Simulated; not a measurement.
Theory: DFT PBE, scalar-relativistic, plane waves, PAW. Plane waves to 420 eV, a 12×12×2 mesh through Γ for the 10-atom cell and 0.02 eV Gaussian smearing; no spin polarisation.

Formation energies are uncorrected and refer to the elements' standard structures at the same level (Cl₂ as a molecule).

Question: Find a candidate trigonal semiconductor made of Cl and Si, with a gap near 0.9 eV, a formation energy near −0.29 eV/atom and about 23 Å³ per atom, in a cell of 10 atoms. Its symmetry should be P-3m1 (No. 164).

Answer: Si₄Cl, space group P-3m1 (No. 164). Si on its first site is surrounded by 1 Cl at 2.08 Å and 3 Si at 2.37 Å; Si on its second site is surrounded by 4 Si at 2.37 Å; Si on its third site is surrounded by 4 Si at 2.37 Å; Cl has 1 Si at 2.08 Å; 1 more site not described.

```
Si Cl
1.0
     3.88237    0.00000    0.00000
    -1.94119    3.36223    0.00000
     0.00000    0.00000   17.92199
Si Cl
8 2
Direct
  0.33333 0.66667 0.71519
  0.66667 0.33333 0.28481
  0.66667 0.33333 0.89021
  0.66667 0.33333 0.75794
  0.00000 0.00000 0.06603
  0.00000 0.00000 0.93397
  0.33333 0.66667 0.10979
  0.33333 0.66667 0.24206
  0.33333 0.66667 0.59932
  0.66667 0.33333 0.40068
```

- Volume per atom: 23.4 Å³
- Density: 2.1 g/cm³
- Energy over the elements: −0.286 eV/atom
- Gap on the 12×12×2 mesh of the 10-atom cell: 0.88 eV

The structure comes from a proposed guess, relaxed at this level; another structure or a mixture of phases may lie lower. The answer needn't be unique; the calculation gave this one.

No dispersion correction is applied, so the spacing and binding between layers, chains or molecules are poorly described. Kohn–Sham gaps at this level usually fall short of measured ones. A later test with randomly moved atoms came back to the same energy, though modes that don't fit the test's cell weren't probed.

Of two of the runs behind this (PBE cell relaxation; inputs of 10 atoms), the shorter took 8.7 s of wall time and the longer 58 s, on one thread of Intel Xeon 6975P-C (Granite Rapids). Launch command: `dft run input.yaml --threads 1 --pin off --max-ram 2560MiB --backend cpu --events-out ev --progress --plain --runs-dir out`. The hosts were shared with other jobs. The program was a development build.
